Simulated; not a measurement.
Level of theory: DFT PBE, scalar-relativistic, plane waves, PAW. All cells share a 420 eV cutoff and Γ-centred k meshes spaced at most about 0.3 Å⁻¹ (about 0.25 or finer for metals, 2π included). Spin is collinear in cells that carry moments; the others ran without spin or lost their moments.

All energies are static (0 K, no zero-point motion).

Task: Which of these relaxed structures of Be3NiS4 is the lowest in energy?
A.
(no moments)
```xyz
8
Lattice="4.6513 0.0000 0.0000 0.0000 4.6513 0.0000 0.0000 0.0000 4.6513" Properties=species:S:1:pos:R:3 pbc="T T T"
Be    2.3257    0.0000    2.3257
Be    2.3257    2.3257    0.0000
Be    0.0000    2.3257    2.3257
Ni    0.0000    0.0000    0.0000
S     2.3257    2.3257    2.3257
S     2.3257    0.0000    0.0000
S     0.0000    2.3257    0.0000
S     0.0000    0.0000    2.3257
```

B.
(parallel moments up to 0.9 μB)
```xyz
8
Lattice="4.9744 0.0000 0.0000 0.0000 4.9744 0.0000 0.0000 0.0000 4.9744" Properties=species:S:1:pos:R:3 pbc="T T T"
Be    2.4872    0.0000    0.0000
Be    0.0000    0.0000    2.4872
Be    0.0000    2.4872    0.0000
Ni    0.0000    0.0000    0.0000
S     1.2785    1.2785    1.2785
S     3.6959    3.6959    1.2785
S     3.6959    1.2785    3.6959
S     1.2785    3.6959    3.6959
```

C.
(no moments)
```xyz
8
Lattice="4.9351 0.0000 0.0000 0.0000 4.9351 0.0000 0.0000 0.0000 4.9351" Properties=species:S:1:pos:R:3 pbc="T T T"
Be    2.4675    2.4675    0.0000
Be    2.4675    0.0000    2.4675
Be    0.0000    2.4675    2.4675
Ni    0.0000    0.0000    0.0000
S     1.2738    1.2738    1.2738
S     1.2738    3.6613    3.6613
S     3.6613    1.2738    3.6613
S     3.6613    3.6613    1.2738
```

Result: C. The next of these, B, lies 142 meV/atom higher. Forms: C P-43m; B P-43m; A Pm-3m. Counting S atoms around Be and Ni (those within 1.25 times the shortest such distance or 1.15 times the sum of covalent radii): C has Be 4, Ni 4; B has Be 4, Ni 4; A has Be 6, Ni 6. All come from invented guesses. The lowest form computed is the arrangement of C with parallel moments up to 1.2 μB (P-43m), 25 meV/atom below it.

No Hubbard U is applied to the 3d shell of Ni. Another magnetic order may lie lower. Cells relaxed within their symmetry can be saddle points. Some candidate types were left out of the draw beforehand, so a known form may be missing.
